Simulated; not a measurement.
Free-standing sheet of AlN (a trial structure of the honeycomb type), cell area 8.438 Å²:

```
Al N
1.0
     3.12143    0.00000    0.00000
    -1.56072    2.70324    0.00000
     0.00000    0.00000   28.00000
Al N
1 1
Direct
  0.33333 0.66667 0.50000
  0.66667 0.33333 0.50000
```

The calculation used DFT PBE+D3(BJ), scalar-relativistic, plane waves, PAW. Cutoff 420 eV; k points 9×9×1 on the computed 2-atom cell (Γ-centred); Gaussian smearing, width 0.02 eV; no spin polarisation. The sheet is isolated along c (Coulomb cut-off).

In an external field along +c, atoms held, its energy changes by -2.543 meV a cell at +0.2 V/Å and by -2.543 meV at −0.2 V/Å.

Q: What dipole and polarisability along c does the sheet have?

A: ΔE = −pF − αF²/2. The odd part gives p = −[ΔE(+F) − ΔE(−F)]/(2F) = 0.0000 e·Å a cell (none within the accuracy). The even part gives α = −[ΔE(+F) + ΔE(−F)]/F² = 0.1272 e·Å²/V.

Q: What thickness does that polarisability stand for?

A: α/(ε0·A) = 0.1272 × 180.95/8.438 = 2.73 Å. For a slab of thickness t and dielectric constant ε this equals t(1 − 1/ε), so it is the thickness over which the sheet would screen the field wholly.

Q: Predict the energy change at +0.35 V/Å.

A: −p·0.35 − α·0.35²/2 = -7.79 meV; the calculation gives -7.79 meV, so the response is still linear.

Cost: 4 timed runs behind this (PBE+D3(BJ) single point; inputs of 2 atoms) needed 5.4 to 60 s of wall time each, on one thread (processor not recorded). The program was a development build.
